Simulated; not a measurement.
All numbers below come from DFT PBE, scalar-relativistic, plane waves, PAW. All cells share a 420 eV cutoff and Γ-centred k meshes spaced at most about 0.3 Å⁻¹ (about 0.25 or finer for metals, 2π included). No spin polarisation.

Temperature and zero-point effects are left out.

**Question.** Order these relaxed structures of Rb₄CdS₃ by energy, lowest first, with the energy over the lowest of them.
A.

```xyz
8
Lattice="4.7071 0.0000 0.0000 0.0000 5.0456 0.0000 0.0000 0.0000 12.0443" Properties=species:S:1:pos:R:3 pbc="T T T"
Rb    0.0000    0.0000    4.5959
Rb    0.0000    2.5228   10.0872
Rb    2.3535    2.5228    1.6768
Rb    2.3535    0.0000    7.7197
Cd    0.0000    0.0000    0.7339
S     0.0000    2.5228    6.5455
S     2.3535    2.5228    5.7547
S     2.3535    0.0000   11.0636
```

B.

```xyz
8
Lattice="-3.2365 3.2365 7.6085 3.2365 -3.2365 7.6085 3.2365 3.2365 -7.6085" Properties=species:S:1:pos:R:3 pbc="T T T"
Rb    0.0000    3.2365    0.0000
Rb    3.2365    0.0000    0.0000
Rb    0.0000    3.2365    3.8043
Rb    3.2365    0.0000    3.8043
Cd    0.0000    0.0000    7.6085
S     0.0000    0.0000    5.2729
S     0.0000    0.0000    9.9442
S     0.0000    0.0000    0.0000
```

C.

```xyz
8
Lattice="4.6595 -4.5266 0.0000 4.6595 4.5266 0.0000 -4.6452 0.0000 7.8342" Properties=species:S:1:pos:R:3 pbc="T T T"
Rb    5.8189   -2.2693    1.6342
Rb    5.8189    2.2693    1.6342
Rb    3.5046   -1.9116    5.6215
Rb    3.5046    1.9116    5.6215
Cd    3.4999    0.0000    0.2209
S     3.4869    0.0000    2.7396
S     1.0420    0.0000    6.9474
S    -3.3188    0.0000    6.9192
```

D.

```xyz
8
Lattice="4.6922 2.7091 5.1518 -4.6922 2.7091 5.1518 0.0000 -5.4181 5.1518" Properties=species:S:1:pos:R:3 pbc="T T T"
Rb   -2.5340    1.4630    8.1827
Rb    0.0000   -2.9261    8.1827
Rb    2.5340    1.4630    8.1827
Rb    0.0000    0.0000    5.9625
Cd    0.0000    0.0000   14.9920
S    -2.5160    1.4526    4.8475
S     0.0000   -2.9052    4.8475
S     2.5160    1.4526    4.8475
```

E.

```xyz
8
Lattice="6.4088 0.0000 0.0000 0.0000 6.4088 0.0000 0.0000 0.0000 10.7300" Properties=species:S:1:pos:R:3 pbc="T T T"
Rb    0.0000    3.2044    8.7863
Rb    3.2044    0.0000    8.7863
Rb    0.0000    3.2044    1.9437
Rb    3.2044    0.0000    1.9437
Cd    3.2044    3.2044    0.0000
S     3.2044    3.2044    8.3811
S     3.2044    3.2044    2.3489
S     0.0000    0.0000    0.0000
```

**Answer.** C (0 meV/atom), E (114 meV/atom), D (176 meV/atom), B (197 meV/atom), A (255 meV/atom). Forms: C Cm; E P4/mmm; D R3m; B I4/mmm; A Pmm2. Counting S atoms around Cd and Rb (those within 1.25 times the shortest such distance or 1.15 times the sum of covalent radii; a plus sign parts nearer from farther groups; a slash parts the counts of unlike sites): C has Rb 4/5, Cd 3; E has Rb 2+2, Cd 2; D has Rb 3, Cd 3; B has Rb 4/2+4, Cd 2; A has Rb 2+1/5/2+4/7, Cd 2. Origin: A, B, D and E, invented; C, invented, then shaken at random and relaxed again.

The k mesh leaves some 4 meV/atom of noise in the energy of each metallic cell. No dispersion correction is applied, so the spacing and binding between layers, chains or molecules are poorly described (P4/mmm), and this can change margins and order among such cells. A magnetic state wasn't ruled out in cells without spin, among them Pmm2. Cells relaxed within their symmetry can be saddle points. Some candidate types were left out of the draw beforehand, so a known form may be missing.
